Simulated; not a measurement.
All numbers below come from DFT PBE, scalar-relativistic, plane waves, PAW. All cells share a 420 eV cutoff and Γ-centred k meshes spaced about 0.3 Å⁻¹ or finer (0.25 for metals, 2π included). No spin polarisation.

Temperature and zero-point effects are left out.

Two forms of Au2S2O were relaxed alike.

A. Space group Cm (No. 8), monoclinic, a = 10.438 Å, b = 5.031 Å, c = 4.859 Å, β = 95.2°. Around S on its first site lie 4 Au at 2.46–2.53 Å; around S on its second site lie 1 O at 1.50 Å and 4 Au at 2.48–2.60 Å; Au on its first site has 4 S at 2.48–2.53 Å; Au on its second site has 4 S at 2.46–2.60 Å; around O lies 1 S at 1.50 Å.

B. Space group Immm (No. 71), orthorhombic, a = 3.474 Å, b = 5.385 Å, c = 9.643 Å. S has 2 Au at 2.39 Å and 2 Au at 2.70 Å; Au is surrounded by 2 O at 2.30 Å, 2 S at 2.39 Å, 2 S at 2.70 Å and 1 Au at 3.03 Å; O is surrounded by 4 Au at 2.30 Å.

Question: Which is lower in energy, and by how much?

Answer: A is lower, by 224 meV/atom. A has space group Cm (No. 8), 25.4 Å³/atom and no gap on its mesh; B has space group Immm (No. 71), 18.0 Å³/atom and no gap. Counting Au or S atoms around O (for each partner element, those within 1.25 times its shortest distance or 1.15 times the sum of covalent radii, where it is the nearest in units of that sum or under 1.3), A has O 1 and B has O 4. Both come from trial cells of a structure search, whose lowest cell (P4mm, 28.0 Å³/atom) lies 69 meV/atom below the lower of the two.

Weakly bound directions are ill-defined at this level, which has no dispersion term (Cm), and this can change margins and order among such cells. These runs have no spin–orbit coupling, which can matter for Au. Trial moments fell under 0.15 μB along the way in Cm and Immm; another start might hold them. Cells relaxed within their symmetry can be saddle points. Some structure types and database cells were kept out of the candidates from the start, so a known form may be missing.

Wall times with 5 atoms in the input, where recorded: PBE single point (4 runs), 28 to 43 s each; PBE cell relaxation (3 runs), 2.5 to 16 min each. They ran on one thread of Arm Neoverse V1. Launch command: `dft run input.yaml --threads 1 --pin off --max-ram 2560MiB --backend cpu --events-out ev --progress --plain --runs-dir out`. This isn't a like-for-like benchmark. The hosts were shared with other jobs. The program was a development build.
